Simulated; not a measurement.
The calculation used DFT PBE, scalar-relativistic, plane waves, PAW. Cutoff 420 eV, Γ-centred meshes of about 0.25 Å⁻¹ or finer for metals and 0.3 Å⁻¹ for insulators (2π included), Gaussian smearing. No spin polarisation.

Relaxed structures of Sn₃GeP, with energies over the first row. Coordination counts Ge or Sn atoms around P (for each partner element, those within 1.25 times its shortest distance or 1.15 times the sum of covalent radii, where it is the nearest in units of that sum or under 1.3; a plus sign parts groups by distance over the sum of covalent radii).

```
#    form                   sites  V (Å³/atom)  coordination  ΔE (meV/atom)
1    Cmcm  Sn 4c, 8f; Ge 4c; P 4a         25.7           P 6              0
2      Cm  Sn 4b, 2a; Ge 2a; P 2a         29.5           P 4             15
3  P4/mmm  Sn 2h, 1a; Ge 1b; P 1d         25.3           P 6             73
```

A further structure, relaxed alike:

```xyz
5
Lattice="1.7872 1.0318 11.1771 -1.7872 1.0318 11.1771 0.0000 -2.0636 11.1771" Properties=species:S:1:pos:R:3 pbc="T T T"
Sn    0.0000    0.0000   12.9893
Sn    0.0000    0.0000   26.8004
Sn    0.0000    0.0000    7.0233
Ge    0.0000    0.0000   20.6783
P     0.0000    0.0000   33.1030
```

Task: Place it among the others.

Result: It is the lowest, 43 meV/atom below row 1, with space group R3m (No. 160) and 24.7 Å³/atom. Counting Ge or Sn atoms around P, this cell has P 3+3 and row 1 has P 6. Around Sn on its first site lie 3 P at 3.05 Å, 3 Sn at 3.35 Å and 6 Sn at 3.57 Å; around Sn on its second site lie 6 Sn at 3.30–3.35 Å and 6 Sn at 3.57 Å; Ge has 3 P at 2.41 Å and 3 Sn at 3.22 Å; P has 3 Ge at 2.41 Å and 3 Sn at 3.05 Å; 1 more site not described.

Even the lowest cell shown lies +0.09 eV/atom against the elements' standard structures at this level. For metals, differences of a few meV/atom aren't resolved. Cells relaxed within their symmetry can be saddle points. Some candidate types were left out of the draw beforehand, so a known form may be missing.

Time and hardware: 4 of the runs behind this (PBE cell relaxation; inputs of 5 to 10 atoms) needed 79 s to 14 min of wall time each, on one thread of Intel Xeon 6975P-C (Granite Rapids). Launch command: `dft run input.yaml --threads 1 --pin off --max-ram 2560MiB --backend cpu --events-out ev --progress --plain --runs-dir out`. The hosts were shared, and the program was a development build.
